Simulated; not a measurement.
Level of theory: DFT PBE, scalar-relativistic, plane waves, PAW. Settings: cutoff 420 eV, Γ-centred meshes spaced at most about 0.3 Å⁻¹, and about 0.25 Å⁻¹ or finer for metals (2π included), Gaussian smearing. No spin polarisation.

All energies are static (0 K, no zero-point motion).

Problem. Order these relaxed structures of SnP4 by energy, lowest first, with the energy over the lowest of them.
A.

```
Sn P
1.0
     4.40746    0.00000    0.00000
    -1.25816    5.42003    0.00000
    -1.80741   -2.37513    8.93806
Sn P
2 8
Direct
  0.89165 0.64370 0.80184
  0.10835 0.35630 0.19816
  0.56269 0.19485 0.98357
  0.77763 0.13459 0.78874
  0.64839 0.99863 0.41093
  0.35161 0.00137 0.58907
  0.43731 0.80515 0.01643
  0.22237 0.86541 0.21126
  0.22185 0.59091 0.59694
  0.77815 0.40909 0.40306
```

B.

```
Sn P
1.0
     3.29179    0.00000    0.00000
    -1.64589    2.85077    0.00000
     0.00000    0.00000   11.92233
Sn P
1 4
Direct
  0.00000 0.00000 0.00000
  0.33333 0.66667 0.22399
  0.66667 0.33333 0.32840
  0.66667 0.33333 0.77600
  0.33333 0.66667 0.67160
```

Solution. A (0 meV/atom), B (52 meV/atom). Forms: A P-1; B P-3m1. Counting P atoms around Sn (those within 1.25 times the shortest such distance or 1.15 times the sum of covalent radii; the shortest distance is added where it is long for a bond): A has Sn 6; B has Sn 6 from 3.3 Å. A and B both hold P–P nets. Both come from invented guesses.

No dispersion correction is applied, so the spacing and binding between layers, chains or molecules are poorly described (P-3m1), and this can change margins and order among such cells. Cells relaxed within their symmetry can be saddle points. Some structure types and database cells were kept out of the candidates from the start, so a known form may be missing.
